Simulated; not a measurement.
RhO₂, relaxation

input.yaml:

```yaml
crystal:
  lattice:
    - [4.55072602, 0.0, 0.0]
    - [0.0, 4.55072602, 0.0]
    - [0.0, 0.0, 2.99142738]
  atoms:
    - { symbol: Rh, position: [0.0, 0.0, 0.0] }
    - { symbol: Rh, position: [0.5, 0.5, 0.5] }
    - { symbol: O, position: [0.304, 0.304, 0.0] }
    - { symbol: O, position: [0.696, 0.696, 0.0] }
    - { symbol: O, position: [0.804, 0.196, 0.5] }
    - { symbol: O, position: [0.196, 0.804, 0.5] }
kpoints:
  mp_grid: { grid: [4, 4, 6], shift: [0, 0, 0] }
magnetization:
  noncollinear: true
  spin_orbit: true
scf:
  occupations: { method: fermi_dirac }
  lower_state_search: "off"
hamiltonian:
  pseudopotentials: { kind: paw_fr }
  xc: r2scan
  hubbard:
    projectors: all-electron-ortho-atomic
    sites: [{ species: Rh, l: d, u_eff: 2.11 }]
    double_counting: amf
basis:
  ecutwfc: 500
  fft_grid_basis: typed
relax:
  max_steps: 40
  cell: { p_target: 0.0 }
output:
  forces: true
  stress: true
  eigenvalues: true
  bader: true
  populations: true
  elf: true
  write_potential: true
  volumetric_format: npy
  dos:
    e_range: [-12, 8]
    de: 0.05
    projected: { site_lists: { O: [O], Rh: [Rh] } }
    method: { smearing: { sigma: 0.1, scheme: gaussian } }
  write_density: true
checkpoint:
  read: saved_state
```

Run with:

```bash
dft run input.yaml --threads 2 --pin off --max-ram 3584MiB --backend cpu --events-out ev --progress --plain --runs-dir out
```

Origin of the cell: a known structure type with other elements, at an estimated volume, so it need not be a known compound.

The smearing width isn't typed, so it takes its default of 0.1 eV.

The saved state is a converged single point of the same cell.

Steps («new basis» is an SCF on plane waves selected anew at the same cell):

```csv
step,ΔF (meV/atom),max force component (eV/Å),P (GPa),volume (Å³),SCF iterations,step was
1,0.0,0.112,4.04,61.95,8,accepted
2,-14.0,0.107,0.25,62.39,8,accepted
3,-14.2,0.033,0.01,62.41,6,accepted
4,-14.3,0.000,0.01,62.40,5,accepted
5,-14.3,0.000,0.01,62.40,7,new basis
```

Before:

Space group P4_2/mnm (No. 136); the run's cell has a = 4.551 Å, b = 4.551 Å, c = 2.991 Å, α = 90.00°, β = 90.00°, γ = 90.00°. Shortest distances: O–Rh 1.96 Å, O–O 2.52 Å, Rh–Rh 2.99 Å.

After:

Space group P4_2/mnm (No. 136); the run's cell has a = 4.495 Å, b = 4.495 Å, c = 3.088 Å, α = 90.00°, β = 90.00°, γ = 90.00°. Shortest distances: O–Rh 1.95 Å, O–O 2.46 Å, Rh–Rh 3.09 Å.

```
CELL_PARAMETERS angstrom
4.49497 0.00000 0.00000
0.00000 4.49497 0.00000
0.00000 0.00000 3.08843
ATOMIC_POSITIONS crystal
Rh 0.00000 0.00000 0.00000
Rh 0.50000 0.50000 0.50000
O 0.30634 0.30634 0.00000
O 0.69366 0.69366 0.00000
O 0.80634 0.19366 0.50000
O 0.19366 0.80634 0.50000
```

```
Free energy lowered by  : 14.3 meV/atom
Volume change           : 0.73 %
Final pressure          : 0.01 GPa
Relaxation steps listed : 5
```

Caveats: no moments, though an odd count or open d shells may carry them; the k mesh is coarse if the cell is a metal; the relaxation held the start's symmetry, so the end may be a saddle point.

Time: 120 s on 2 threads of Intel(R) Xeon(R) 6975P-C (Granite Rapids), on a shared host, peak memory 0.97 GiB, from a saved density.
